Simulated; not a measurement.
Theory: DFT PBE, scalar-relativistic, plane waves, PAW. Settings: cutoff 420 eV, Γ-centred meshes spaced at most about 0.3 Å⁻¹, and about 0.25 Å⁻¹ or finer for metals (2π included), Gaussian smearing. No spin polarisation in the final relaxations.

All energies are static (0 K, no zero-point motion).

Compare these two cells of SrZrO2, each relaxed at this level.

A. Space group P4/mmm (No. 123), tetragonal, a = 3.429 Å, c = 4.859 Å. Sr is surrounded by 6 O at 2.42–2.43 Å, 4 Sr at 3.43 Å and 8 Zr at 3.43 Å; around Zr lie 6 O at 2.42–2.43 Å, 4 Zr at 3.43 Å and 8 Sr at 3.43 Å; O on its first site has 4 Sr at 2.42 Å and 2 Zr at 2.43 Å; around O on its second site lie 4 Zr at 2.42 Å and 2 Sr at 2.43 Å.

B. Space group P4/mmm (No. 123), tetragonal, a = 2.955 Å, c = 7.056 Å. Sr has 2 O at 2.35 Å and 4 Sr at 2.96 Å; Zr has 8 O at 2.40 Å and 4 Zr at 2.96 Å; around O lie 1 O at 2.35 Å, 1 Sr at 2.35 Å, 4 Zr at 2.40 Å and 4 O at 2.96 Å.

Question: Which form is favoured at zero pressure, and by what margin per atom?

Answer: A is lower, by 0.35 eV/atom. A has Sr and Zr ordered on rock salt sites, space group P4/mmm (No. 123), 14.3 Å³/atom and no gap on its mesh; B has space group P4/mmm (No. 123), 15.4 Å³/atom and no gap. Counting O atoms around Sr and Zr (those within 1.25 times the shortest such distance or 1.15 times the sum of covalent radii, 1.27 where that leaves under three), A has Sr 6, Zr 6 and B has Sr 2, Zr 8. The denser one is the lower, and pressure would at first widen the difference. Both come from invented guesses. A third cell relaxed alike, in P4/mmm, lies 0.41 eV/atom below the lower of the two.

A magnetic state wasn't ruled out in cells without spin, among them P4/mmm at 15.4 Å³/atom. Cells relaxed within their symmetry can be saddle points.

Cost: 3 of the runs behind this (PBE cell relaxation; inputs of 4 atoms) took 66 s to 2.4 min of wall time each, on one thread of Arm Neoverse V1. Launch command: `dft run input.yaml --threads 1 --pin off --max-ram 2560MiB --backend cpu --events-out ev --progress --plain --runs-dir out`. The hosts were shared, and the program was a development build.
